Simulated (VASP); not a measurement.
# ZrIr (Pm-3m) in VASP: further runs

Runs on ZrIr. Level: PBEsol. Tasks: single point.

Everything below comes from runs of VASP 6.6.1. Logs are shortened: lines on timing, memory, paths and dates and some standing lists are left out, and cuts for length are marked.

### Step 1. The structure

The structure is cubic, space group Pm-3m (No. 221). Conventional cell: a = 3.329 Å, b = 3.329 Å, c = 3.329 Å, α = 90.00°, β = 90.00°, γ = 90.00°. Around Zr (site symmetry m-3m) lie 8 Ir at 2.88 Å. Ir (site symmetry m-3m) has 8 Zr at 2.88 Å as nearest neighbours.

The cell comes from a database or a generator and needn't be the stable form of this composition.

### Step 2. Single point, PBEsol

The input, INCAR:

```
  PREC = Accurate
  ENCUT = 520
  EDIFF = 1E-7
  ISMEAR = 0
  SIGMA = 0.05
  LREAL = False
  LASPH = True
  NELM = 100
  ALGO = Fast
  ISIF = 2
  LWAVE = False
  LCHARG = False
  GGA = PS
  NBANDS = 18
```

The input, KPOINTS:

```
Automatic mesh
0
Gamma
  10 10 10
```

The input, POSCAR:

```
ZrIr
1.0
    3.3290211060      0.0000000000      0.0000000000
    0.0000000000      3.3290211060      0.0000000000
    0.0000000000      0.0000000000      3.3290211060
Zr Ir
1 1
Direct
    0.0000000000      0.0000000000      0.0000000000
    0.5000000000      0.5000000000      0.5000000000
```

Potentials or basis: VASP PAW PBE potentials, release 64 (Zr_sv, Ir).

Started as:

```
$ cat potpaw_PBE.64/Zr_sv/POTCAR potpaw_PBE.64/Ir/POTCAR > POTCAR
$ mpirun -np 1 vasp_std > vasp.out
```

OUTCAR:

```text
PREC = Accurate
   ENCUT = 520
   EDIFF = 1E-7
   ISMEAR = 0
   LREAL = False
   LASPH = True
   NELM = 100
   ISIF = 2
   GGA = PS

 ion  position               nearest neighbor table
   1  0.000  0.000  0.000-   2 2.88   2 2.88   2 2.88   2 2.88   2 2.88   2 2.88   2 2.88   2 2.88

   2  0.500  0.500  0.500-   1 2.88   1 2.88   1 2.88   1 2.88   1 2.88   1 2.88   1 2.88   1 2.88

  LATTYP: Found a simple cubic cell.
 ALAT       =     3.3290211060

  Lattice vectors:

 A1 = (   3.3290211060,   0.0000000000,   0.0000000000)
 A2 = (   0.0000000000,   3.3290211060,   0.0000000000)
 A3 = (   0.0000000000,   0.0000000000,   3.3290211060)

Analysis of symmetry for initial positions (statically):
=====================================================================
 Subroutine PRICEL returns:
 Original cell was already a primitive cell.

 Routine SETGRP: Setting up the symmetry group for a
 simple cubic supercell.

 Subroutine GETGRP returns: Found 48 space group operations
 (whereof 48 operations were pure point group operations)
 out of a pool of 48 trial point group operations.

The static configuration has the point symmetry O_h .

Analysis of symmetry for dynamics (positions and initial velocities):
=====================================================================
 Subroutine PRICEL returns:
 Original cell was already a primitive cell.

 Routine SETGRP: Setting up the symmetry group for a
 simple cubic supercell.

 Subroutine GETGRP returns: Found 48 space group operations
 (whereof 48 operations were pure point group operations)
 out of a pool of 48 trial point group operations.

The dynamic configuration has the point symmetry O_h .

 Subroutine INISYM returns: Found 48 space group operations
 (whereof 48 operations are pure point group operations),
 and found     1 'primitive' translations

----------------------------------------------------------------------------------------

                                     Primitive cell

  volume of cell :      36.8935

  direct lattice vectors                    reciprocal lattice vectors
     3.329021106  0.000000000  0.000000000     0.300388603  0.000000000  0.000000000
     0.000000000  3.329021106  0.000000000     0.000000000  0.300388603  0.000000000
     0.000000000  0.000000000  3.329021106     0.000000000  0.000000000  0.300388603

  length of vectors
     3.329021106  3.329021106  3.329021106     0.300388603  0.300388603  0.300388603

  position of ions in fractional coordinates (direct lattice)
[... 79 lines left out ...]
   EDIFF  = 0.1E-06   stopping-criterion for ELM
   LREAL  =      F    real-space projection
   EDIFFG = 0.1E-05   stopping-criterion for IOM
   NSW    =      0    number of steps for IOM
   IBRION =     -1    ionic relax: 0-MD 1-quasi-New 2-CG
   NFREE  =      0    steps in history (QN), initial steepest desc. (CG)
   ISIF   =      2    stress and relaxation
   ISYM   =      2    0-nonsym 1-usesym 2-fastsym
   POTIM  = 0.5000    time-step for ionic-motion
   TEBEG  =    0.0;   TEEND  =   0.0 temperature during run
   PSTRESS=    0.0 pullay stress
   NELECT =      21.0000    total number of electrons
   NUPDOWN=      -1.0000    fix difference up-down
   EMIN   =  10.00;   EMAX   =-10.00  energy-range for DOS
   EFERMI =   0.00;   METHOD = LEGACY
   ISMEAR =     0;   SIGMA  =   0.05  broadening in eV -4-tet -1-fermi 0-gaus
   EFERMI_NEDOS =   21; number of points for ismear=-14 and -15
   IALGO  =     68    algorithm
   IMIX   =      4    mixing-type and parameters
     AMIX     =   0.40;   BMIX     =  1.00
     AMIX_MAG =   1.60;   BMIX_MAG =  1.00
  volume/ion in A,a.u.               =      18.45       124.48
  Fermi-wavevector in a.u.,A,eV,Ry     =   1.356744  2.563875 25.044998  1.840755
  Thomas-Fermi vector in A             =   2.483722
   LORBIT       =      0    0 simple, 1 ext, 2 COOP (PROOUT), +10 PAW based schemes
   GGA     = PS    functional components
   LHFCALC =     F    Hartree Fock is set to
   AEXX    =    0.0000 exact exchange contribution
   IVDW    =     0    specifies the selected vdW correction
   LEPSILON=     F    determine dielectric tensor
   LRPA    =     F    only Hartree local field effects (RPA)
 non-spin polarized calculation
 RMM-DIIS sequential band-by-band and
 Gauss-broadening in eV      SIGMA  =   0.05
  energy-cutoff  :      520.00
  volume of cell :       36.89
 maximum number of plane-waves:      1021
 NGX is ok and might be reduce to    28
   NGX = 13   NGY = 13   NGZ = 13

 number of electron      21.0000000 magnetization

 Free energy of the ion-electron system (eV)
  ---------------------------------------------------
  ext. energy  EPLUGINS =         0.00000000
  ---------------------------------------------------
  free energy    TOTEN  =       -20.39888567 eV

  energy without entropy =      -20.39470757  energy(sigma->0) =      -20.39679662

 E-fermi :   9.6682     XC(G=0): -12.4341

 val. band max:        9.6674967281   @ k =   0.5000   0.4000   0.3000
 cond. band min:       9.6711305979   @ k =   0.4000   0.1000   0.0000
 fundamental gap:      0.0036338698
 Fermi energy:         9.6681918325

 k-point     1 :       0.0000    0.0000    0.0000
  band No.  band energies     occupation
      1     -39.6726      2.00000
      2     -17.5491      2.00000
      3     -17.5491      2.00000
      4     -17.5491      2.00000
      5       1.5023      2.00000
      6       4.3804      2.00000
[... 481 lines left out ...]
      5       3.3744      2.00000
      6       5.2888      2.00000
[... 10 lines left out ...]
     17      19.8947      0.00000
     18      21.1132      0.00000

 [... further k-points ...]

------------------------ aborting loop because EDIFF is reached ----------------------------------------

  FORCE on cell =-STRESS in cart. coord.  units (eV):
  Direction    XX          YY          ZZ          XY          YZ          ZX
  --------------------------------------------------------------------------------------
  -------------------------------------------------------------------------------------
  Total       -2.3667545     -2.3667545     -2.3667545     -0.0000000     -0.0000000      0.0000000
  in kB     -102.7813106   -102.7813106   -102.7813106     -0.0000000     -0.0000000      0.0000000
  external PRESSURE =    -102.7813106 kB  Pullay stress =       0.0000000 kB

 VOLUME and BASIS-vectors are now :
 -----------------------------------------------------------------------------
  energy-cutoff  :      520.00
  volume of cell :       36.89
      direct lattice vectors                 reciprocal lattice vectors
     3.329021106  0.000000000  0.000000000     0.300388603  0.000000000  0.000000000
     0.000000000  3.329021106  0.000000000     0.000000000  0.300388603  0.000000000
     0.000000000  0.000000000  3.329021106     0.000000000  0.000000000  0.300388603

 POSITION                                       TOTAL-FORCE (eV/Angst)
 -----------------------------------------------------------------------------------
      0.00000      0.00000      0.00000         0.000000      0.000000      0.000000
      1.66451      1.66451      1.66451         0.000000      0.000000      0.000000
 -----------------------------------------------------------------------------------
    total drift:                                0.000000      0.000000      0.000000

  FREE ENERGIE OF THE ION-ELECTRON SYSTEM (eV)
  ---------------------------------------------------
  free  energy   TOTEN  =       -20.3988856715 eV

  energy  without entropy=      -20.3947075730  energy(sigma->0) =      -20.39679662
```

Wall time 47 s (1 thread of Intel Xeon Platinum 8559C (Emerald Rapids), shared host); peak memory 0.18 GiB.

What came out:

- Free energy: -20.3989 eV
- Pressure: -10.3 GPa
- Band gap on the k mesh: none (metal or under the smearing width)

Caveat: the PAW data sets were made with another functional, which shifts forces and pressure a little.

### Step 3. Single point, PBEsol

This run uses another cell than the first one, of 17.17 Å³/atom, 0.931 times its volume.

The input, INCAR:

```
SYSTEM = ZrIr
PREC = Accurate
ENCUT = 520
EDIFF = 1E-6
ISMEAR = 0
SIGMA = 0.05
LREAL = .False.
LASPH = .True.
NELM = 100
ALGO = Normal
ISIF = 2
LWAVE = .False.
LCHARG = .False.
GGA = PS
NBANDS = 18
```

The input, KPOINTS:

```
Automatic mesh
0
Gamma
  10 10 10
  0 0 0
```

The input, POSCAR:

```
ZrIr
1.0
    3.2504680582      0.0000000000      0.0000000000
    0.0000000000      3.2504680582      0.0000000000
    0.0000000000      0.0000000000      3.2504680582
Zr Ir
1 1
Direct
    0.0000000000      0.0000000000      0.0000000000
    0.5000000000      0.5000000000      0.5000000000
```

Potentials or basis: VASP PAW PBE potentials, release 64 (Zr_sv, Ir).

Started as:

```
$ cat potpaw_PBE.64/Zr_sv/POTCAR potpaw_PBE.64/Ir/POTCAR > POTCAR
$ mpirun -np 1 vasp_std > vasp.out
```

OUTCAR:

```text
SYSTEM = ZrIr
   PREC = Accurate
   ENCUT = 520
   EDIFF = 1E-6
   ISMEAR = 0
   LREAL = .False.
   LASPH = .True.
   NELM = 100
   ISIF = 2
   GGA = PS

 ion  position               nearest neighbor table
   1  0.000  0.000  0.000-   2 2.81   2 2.81   2 2.81   2 2.81   2 2.81   2 2.81   2 2.81   2 2.81

   2  0.500  0.500  0.500-   1 2.81   1 2.81   1 2.81   1 2.81   1 2.81   1 2.81   1 2.81   1 2.81

  LATTYP: Found a simple cubic cell.
 ALAT       =     3.2504680582

  Lattice vectors:

 A1 = (   3.2504680582,   0.0000000000,   0.0000000000)
 A2 = (   0.0000000000,   3.2504680582,   0.0000000000)
 A3 = (   0.0000000000,   0.0000000000,   3.2504680582)

Analysis of symmetry for initial positions (statically):
=====================================================================
 Subroutine PRICEL returns:
 Original cell was already a primitive cell.

 Routine SETGRP: Setting up the symmetry group for a
 simple cubic supercell.

 Subroutine GETGRP returns: Found 48 space group operations
 (whereof 48 operations were pure point group operations)
 out of a pool of 48 trial point group operations.

The static configuration has the point symmetry O_h .

[... 159 lines left out ...]
  energy without entropy =      -20.45349091  energy(sigma->0) =      -20.45551718

 E-fermi :  10.6882     XC(G=0): -12.8140

 val. band max:       10.5318888152   @ k =   0.5000   0.2000   0.0000
 cond. band min:      10.6895444108   @ k =   0.5000   0.4000   0.3000
 fundamental gap:      0.1576555956
 Fermi energy:        10.6881809616

 k-point     1 :       0.0000    0.0000    0.0000
  band No.  band energies     occupation
      1     -38.5249      2.00000
      2     -16.3959      2.00000
      3     -16.3959      2.00000
      4     -16.3959      2.00000
      5       2.1156      2.00000
      6       4.8168      2.00000
[... 481 lines left out ...]
      5       4.1175      2.00000
      6       5.8121      2.00000
[... 10 lines left out ...]
     17      21.6520      0.00000
     18      22.9329      0.00000

 [... further k-points ...]

------------------------ aborting loop because EDIFF is reached ----------------------------------------

  FORCE on cell =-STRESS in cart. coord.  units (eV):
  Direction    XX          YY          ZZ          XY          YZ          ZX
  --------------------------------------------------------------------------------------
  -------------------------------------------------------------------------------------
  Total        0.7780759      0.7780759      0.7780759      0.0000000      0.0000000     -0.0000000
  in kB       36.2990151     36.2990151     36.2990151      0.0000000      0.0000000     -0.0000000
  external PRESSURE =      36.2990151 kB  Pullay stress =       0.0000000 kB

 VOLUME and BASIS-vectors are now :
 -----------------------------------------------------------------------------
  energy-cutoff  :      520.00
  volume of cell :       34.34
      direct lattice vectors                 reciprocal lattice vectors
     3.250468058  0.000000000  0.000000000     0.307648001  0.000000000  0.000000000
     0.000000000  3.250468058  0.000000000     0.000000000  0.307648001  0.000000000
     0.000000000  0.000000000  3.250468058     0.000000000  0.000000000  0.307648001

 POSITION                                       TOTAL-FORCE (eV/Angst)
 -----------------------------------------------------------------------------------
      0.00000      0.00000      0.00000         0.000000      0.000000      0.000000
      1.62523      1.62523      1.62523         0.000000      0.000000      0.000000
 -----------------------------------------------------------------------------------
    total drift:                                0.000000      0.000000     -0.000000

  FREE ENERGIE OF THE ION-ELECTRON SYSTEM (eV)
  ---------------------------------------------------
  free  energy   TOTEN  =       -20.4575434464 eV

  energy  without entropy=      -20.4534909120  energy(sigma->0) =      -20.45551718
```

OSZICAR:

```text
N       E                     dE             d eps       ncg     rms          rms(c)
DAV:   1     0.181027408304E+03    0.18103E+03   -0.10629E+04  2016   0.116E+03
DAV:   2    -0.129969361584E+02   -0.19402E+03   -0.18422E+03  2074   0.337E+02
DAV:   3    -0.210928338386E+02   -0.80959E+01   -0.79752E+01  2898   0.696E+01
DAV:   4    -0.214019925961E+02   -0.30916E+00   -0.30760E+00  2608   0.104E+01
DAV:   5    -0.214113052890E+02   -0.93127E-02   -0.93090E-02  2822   0.175E+00    0.189E+01
DAV:   6    -0.206402634338E+02    0.77104E+00   -0.90183E-01  2214   0.902E+00    0.774E+00
DAV:   7    -0.204606504519E+02    0.17961E+00   -0.53080E-01  2476   0.579E+00    0.982E-01
DAV:   8    -0.204590213993E+02    0.16291E-02   -0.48528E-02  2700   0.171E+00    0.751E-01
DAV:   9    -0.204574837915E+02    0.15376E-02   -0.83550E-03  2342   0.898E-01    0.135E-01
DAV:  10    -0.204575544384E+02   -0.70647E-04   -0.58057E-04  3082   0.209E-01    0.303E-02
DAV:  11    -0.204575398079E+02    0.14630E-04   -0.18845E-05  2434   0.433E-02    0.156E-02
DAV:  12    -0.204575434324E+02   -0.36245E-05   -0.31396E-06  2282   0.166E-02    0.232E-03
DAV:  13    -0.204575434464E+02   -0.13991E-07   -0.14129E-07  1262   0.358E-03
   1 F= -.20457543E+02 E0= -.20455517E+02  d E =-.405253E-02
```

stdout:

```text
POSCAR found type information on POSCAR ZrIr
 POSCAR found :  2 types and       2 ions
 scaLAPACK will be used
 -----------------------------------------------------------------------------
|                                                                             |
|                                                                             |
|     You enforced a specific xc type in the INCAR file but a different       |
|     I HOPE YOU KNOW WHAT YOU ARE DOING!                                     |
|                                                                             |
 -----------------------------------------------------------------------------

 LDA part: xc-table for (Slater+PW92), standard interpolation
 POSCAR, INCAR and KPOINTS ok, starting setup
 FFT: planning ... GRIDC
 FFT: planning ... GRID_SOFT
 FFT: planning ... GRID
 WAVECAR not read
 entering main loop
```

Run time: 10 s. Hardware: 1 thread of Intel Xeon Platinum 8559C (Emerald Rapids), shared host; peak memory 0.16 GiB.

Results:

```
Free energy            : -20.4575 eV
Pressure               : 3.6 GPa
Band gap on the k mesh : none (metal or under the smearing width)
```

Caveat: the PAW data sets were made with another functional, which shifts forces and pressure a little. Spin-orbit coupling is left out, which matters for the levels of Ir.
